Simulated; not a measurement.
A sheet of Nb2C under strain

A free-standing layer, 3 atoms in a cell of 3.099 × 3.099 Å at 120° (M2X type), 2.38 Å between its outer nuclei, built from a prototype, its stability not tested in these runs. The program: PBE+D3(BJ), PAW, 420 eV, 15×15×1 mesh. It is strained by x per cent equally along both axes, atoms relaxed; y is the tensile stress along x per length. The small cell can't ripple, as a free sheet would under compression.

```tsv
x (%)	y (N/m)	vacuum level over E_F (eV)
-4.0	-11.39	4.69
-2.0	-5.56	4.59
0.0	-0.01	4.53
2.0	4.59	4.51
4.0	6.82	4.54
7.0	?	?
```

Fit y = c1 x + c2 x² to the other rows, give the stiffness, and predict the missing row.

Least squares on the rows shown. y = 2.328 x − 0.1415 x². The stiffness C11 + C12 is 100 c1 = 233 N/m. With a term in x³ added, the coefficient of x becomes 2.625, 13 % more, which shows how far this figure hangs on the form. At x = 7.0 the fit asked for gives 9.36 N/m. The run gave 8.16 N/m, so the fit is 1.20 N/m too high, 6.1 % of the span of the series, against an rms of 0.30 N/m on the fitted rows. The row lies outside the fitted range. With a term in x³ added, a fit to the same known rows predicts 3.97 N/m, which misses by about as much or more on the other side: the known rows don't fix the higher terms.

In the withheld run the vacuum level lies 4.54 eV over E_F.

Wall times with 3 atoms in the input, where recorded: PBE+D3(BJ) cell relaxation, 40 s; PBE+D3(BJ) relaxation (5 runs), 39 to 58 s each. They ran on one thread (processor not recorded). Launch command of the longest: `dft run input.yaml --threads 1 --pin off --max-ram 3072MiB --backend cpu --events-out ev --progress --plain --runs-dir out`. The times give a sense of scale, and aren't a controlled comparison. The program was a development build.
